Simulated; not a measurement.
The calculation used an electronic-structure code, DFT PBE, scalar-relativistic, plane waves, PAW. Several structures of Sr2Pb3WC2 were relaxed, and the powder pattern of one of them was computed from 10° to 70° in 2θ (λ = 1.5406 Å; lines under 1 % are left out).

Cu Kα1 powder pattern (kinematic, no thermal factors).
2θ (°) (relative intensity): 15.16 (1), 16.06 (72), 22.15 (5), 26.41 (26), 30.59 (45), 31.06 (45), 32.44 (37), 34.73 (100), 40.85 (9), 42.31 (14), 44.16 (19), 45.19 (30), 46.62 (10), 49.55 (5), 53.10 (9), 54.38 (10), 56.79 (13), 57.01 (8), 57.08 (3), 57.94 (10), 59.36 (24), 59.43 (20), 64.76 (11), 66.09 (6), 66.16 (4), 66.95 (16), 67.93 (4)

Question: Which structure gives it?
1.

```
Sr Pb W C
1.0
     6.74338    0.00000    0.00000
    -3.37169    5.83994    0.00000
     0.00000    0.00000    5.51506
Sr Pb W C
2 3 1 2
Cartesian
  0.0000 3.8933 2.7575
  3.3717 1.9466 2.7575
  2.8941 0.0000 0.0000
  -1.4471 2.5064 0.0000
  1.9246 3.3335 0.0000
  0.0000 0.0000 0.0000
  0.0000 0.0000 3.4079
  0.0000 0.0000 2.1071
```

2.

```
Sr Pb W C
1.0
     5.35185    0.00000    0.00000
    -2.67592    4.63484    0.00000
     0.00000    0.00000    8.30269
Sr Pb W C
2 3 1 2
Direct
  0.33333 0.66667 0.33879
  0.66667 0.33333 0.33879
  0.33333 0.66667 0.73095
  0.66667 0.33333 0.73095
  0.00000 0.00000 0.95493
  0.00000 0.00000 0.60745
  0.00000 0.00000 0.21525
  0.00000 0.00000 0.37869
```

3.

```
Sr Pb W C
1.0
     5.35979    0.00000    0.00000
     0.00000    5.28553    0.00000
    -1.74388    0.00000    7.66243
Sr Pb W C
2 3 1 2
Direct
  0.22729 0.00000 0.72900
  0.73433 0.00000 0.21901
  0.81356 0.50000 0.59654
  0.57911 0.50000 0.93573
  0.24160 0.50000 0.38868
  0.09419 0.50000 0.01012
  0.15493 0.12347 0.06042
  0.15493 0.87653 0.06042
```

Answer: 1. Its strongest line, at 2θ = 34.73°, has d = λ/(2 sin θ) = 2.581 Å and is the (2 0 1) reflection of the conventional P-62m cell with a = 6.743 Å, c = 5.515 Å. The others have their strongest lines at 33.5° (2); 16.8° (3).

The cells needn't be stable.
